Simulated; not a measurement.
Calculated 17O NMR of the central transition for TaNO

Cell: a COD entry, its atoms then relaxed with PBE in this cell.

Space group C2/m (No. 12); a = 12.9862, b = 3.8909, c = 6.7254 Å, β = 107.41°.

| site | Wyckoff | site symmetry | x | y | z |
| --- | --- | --- | --- | --- | --- |
| Ta1 | 4i | m | 0.6028 | 0.0000 | 0.2076 |
| Ta3 | 4i | m | 0.3103 | 0.0000 | 0.1948 |
| N5 | 4i | m | 0.7595 | 0.0000 | 0.1482 |
| N7 | 4i | m | 0.4455 | 0.0000 | 0.1367 |
| O9 | 4i | m | 0.1338 | 0.0000 | 0.2110 |
| O11 | 4i | m | 0.3597 | 0.0000 | 0.4933 |

One atom of each set is listed; the run and its k-mesh use a cell of 12 atoms with edges of 6.78, 6.78, 6.73 Å.

All values are calculated (DFT, r2SCAN, plane waves and PAW, scalar-relativistic, 500 eV cutoff, Γ-centred 8×8×5 k-points, Fermi–Dirac smearing 0.02 eV), not measured.

17O has I = 5/2 and Q = -25.58 mb (Pyykkö 2018); at 35.2 T its Larmor frequency is ν₀ = 203.3 MHz. Only the quadrupole interaction is simulated: positions count from each site's isotropic chemical shift, and J coupling is left out, as are shift anisotropy and dipolar coupling, which fast spinning averages.

The O sites: O9 (2 atoms; 3 Ta at 1.99–2.33 Å); O11 (2 atoms; 2 Ta at 1.92 Å, angle 175°).

Fitted components of the simulated spectrum:

```
component  |C_Q| (MHz)     η
        A        0.843  0.60
        B         1.79  0.89
```

(1) Which site most likely gives which component?

Answers

(1) By the calculation, A is O11, B is O9. At O11 V_zz points along the line of its two bonds (within 4°). Like point charges on the first shell alone (each adding as 1/d³) would put O11 above O9: the covalent part of each bond and the atoms beyond the first shell count as well.

Without spin–orbit coupling the gradients at and beside Ta can be off by some per cent, at some sites by more.

Time and hardware: the run behind this (12 atoms in its input) took 22 s of wall time on 4 threads of Intel Xeon 6975P-C (Granite Rapids), with a peak memory of 1.6 GiB. Command: `dft run input.yaml --threads 4 --pin off --max-ram 8192MiB --backend cpu --events-out ev --progress --plain --runs-dir out`. The host was shared, and the program was a development build.
